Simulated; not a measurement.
An input (plane waves, PAW) for CaTiO3 (perovskite structure) that has something wrong with it:

```yaml
crystal:
  lattice:
    - [3.8820290979, 0.0, 0.0]
    - [0.0, 3.8820290979, 0.0]
    - [0.0, 0.0, 3.8820290979]
  atoms:
    - { symbol: Ca, position: [0.0, 0.0, 0.0] }
    - { symbol: Ti, position: [0.5, 0.5, 0.5] }
    - { symbol: O, position: [0.0, 0.5, 0.5] }
    - { symbol: O, position: [0.5, 0.5, 0.0] }
    - { symbol: O, position: [0.5, 0.0, 0.5] }
basis:
  ecutwfc: 420
  ecutrho_ratio: 4
kpoints:
  mp_grid: { grid: [1, 1, 1] }
hamiltonian:
  xc: pbe
scf:
  occupations: { method: gaussian, width: 0.05 }
  max_iter: 75
output:
  forces: true
  stress: true
```

Launched as:
```sh
dft run input.yaml --threads 4 --pin off --max-ram 7168MiB --backend cpu --events-out ev --progress --plain --runs-dir out
```

What the program printed:

```
SCF iter   1: F=—  HF=-6011.460734 eV  |F-HF|=—  |Δ(HF+E_count)|=         —  Δρ=1.38e-1  dr2=1.25e1  ethr=1.77e-3  ⟨swp⟩=6.0  Hψ=115  notcnv=0
SCF iter   2: F=—  HF=-6015.553259 eV  |F-HF|=—  |Δ(HF+E_count)|=    4.09e0  Δρ=4.59e-1  dr2=1.37e2  ethr=1.77e-3  ⟨swp⟩=3.0  Hψ=67  notcnv=0  defer=1  recentre
SCF iter   3: F=—  HF=-6010.327858 eV  |F-HF|=—  |Δ(HF+E_count)|=    5.23e0  Δρ=1.14e-1  dr2=9.24e0  ethr=1.77e-3  ⟨swp⟩=4.0  Hψ=53  notcnv=0  defer=1
SCF iter   4: F=—  HF=-6009.277583 eV  |F-HF|=—  |Δ(HF+E_count)|=    1.05e0  Δρ=9.48e-2  dr2=6.71e0  ethr=1.77e-3  ⟨swp⟩=3.0  Hψ=49  notcnv=0  defer=1
SCF iter   5: F=—  HF=-6008.364912 eV  |F-HF|=—  |Δ(HF+E_count)|=   9.13e-1  Δρ=7.38e-2  dr2=4.33e0  ethr=1.77e-3  ⟨swp⟩=2.0  Hψ=40  notcnv=0  defer=1
SCF iter   6: F=—  HF=-6011.279136 eV  |F-HF|=—  |Δ(HF+E_count)|=    2.91e0  Δρ=4.26e-1  dr2=1.22e2  ethr=1.77e-3  ⟨swp⟩=2.0  Hψ=38  notcnv=0  defer=1  recentre
SCF iter   7: F=—  HF=-6008.872389 eV  |F-HF|=—  |Δ(HF+E_count)|=    2.41e0  Δρ=8.83e-2  dr2=5.54e0  ethr=1.77e-3  ⟨swp⟩=3.0  Hψ=58  notcnv=0  defer=1
SCF iter   8: F=—  HF=-6008.666563 eV  |F-HF|=—  |Δ(HF+E_count)|=   2.06e-1  Δρ=8.51e-2  dr2=5.04e0  ethr=1.77e-3  ⟨swp⟩=1.0  Hψ=24  notcnv=0  defer=1
...
SCF iter  39: F=—  HF=-6008.256513 eV  |F-HF|=—  |Δ(HF+E_count)|=   5.57e-7  Δρ=5.02e-4  dr2=1.74e-4  ethr=4.42e-8  ⟨swp⟩=1.0  Hψ=24  notcnv=0  defer=1  recentre
SCF iter  40: F=—  HF=-6008.256513 eV  |F-HF|=—  |Δ(HF+E_count)|=   1.63e-7  Δρ=4.55e-4  dr2=1.43e-4  ethr=4.42e-8  ⟨swp⟩=1.0  Hψ=24  notcnv=0  defer=1
SCF iter  41: F=—  HF=-6008.256513 eV  |F-HF|=—  |Δ(HF+E_count)|=   5.03e-7  Δρ=2.58e-4  dr2=4.57e-5  ethr=4.42e-8  ⟨swp⟩=1.0  Hψ=24  notcnv=0  defer=1
SCF iter  42: F=-6008.256512 eV  HF=-6008.256512 eV  |F-HF|=5.22e-9  |Δ(HF+E_count)|=   2.36e-7  Δρ=4.12e-6  dr2=7.78e-9  ethr=2.50e-10  ⟨swp⟩=3.0  Hψ=77  notcnv=0
```

```
SCF 1 converged in 42 iterations: F = -6008.256512 eV  dr2 = 7.78e-9
SCF converged after 42 iterations
Stability not told: four more passes, on both sides of the state, did not bear out a value that the check read (what they give back stands 4.2e-1 off what the trial steps together say and has a step dependence of 1.0e-3, where 9.1e-2 is allowed for the two together; they point to 9.0e-1, and to 4.8e-1 with those two taken off, where more than the noise floor of 2.0e-4 is asked); the value that it reports is 9.0e-1: no lower mode is shown, and none is ruled out
Free energy (F): -6008.256512 eV
E sigma→0 (E₀):  -6008.203969 eV
Entropy (-TS):   -0.105086 eV (-21.017 meV/atom)
Fermi energy:    9.949918 eV
--- Forces (eV/Å), atoms counted from 1 ---
  atom   1  Ca     0.00000000     0.00000000     0.00000000
  atom   2  Ti     0.00000000     0.00000000     0.00000000
  atom   3  O      0.00000000     0.00000000     0.00000000
  atom   4  O      0.00000000     0.00000000     0.00000000
  atom   5  O      0.00000000     0.00000000     0.00000000
--- Stress (GPa, compression-positive) ---
       50.638070       0.000000       0.000000
        0.000000      50.638070       0.000000
        0.000000       0.000000      50.638070
  P = ⅓ Tr σ = 50.6381 GPa (506.381 kbar)
```

What is wrong with it?

One k-point for a small cell. Against the sound input: kpoints.mp_grid.grid: [8, 8, 8] → [1, 1, 1] (the cap on iterations is only a precaution).

The run converged all the same; its pressure of 51 GPa shows the fault against the sound run's. Its energy lies 3724 meV/atom from the sound one. Run time: 0.71 s on 4 threads of Intel(R) Xeon(R) 6975P-C (Granite Rapids), on a shared host, peak memory 0.33 GiB. The run before the change (PBE, 420 eV, 8×8×8 mesh) gave:

```tsv
run	P (GPa)	gap on the mesh (eV)	cell moment (μB)	largest force component (eV/Å)
sound	0.0	1.89	–	0.000
spoiled	50.6	0.07	–	0.000
```

The compound is reported in the structure type of the start. The ideal cubic cell shuts out tilts of the octahedra, which such structures often take.

Of that run: Semilocal functionals underestimate band gaps, commonly by a third or more.
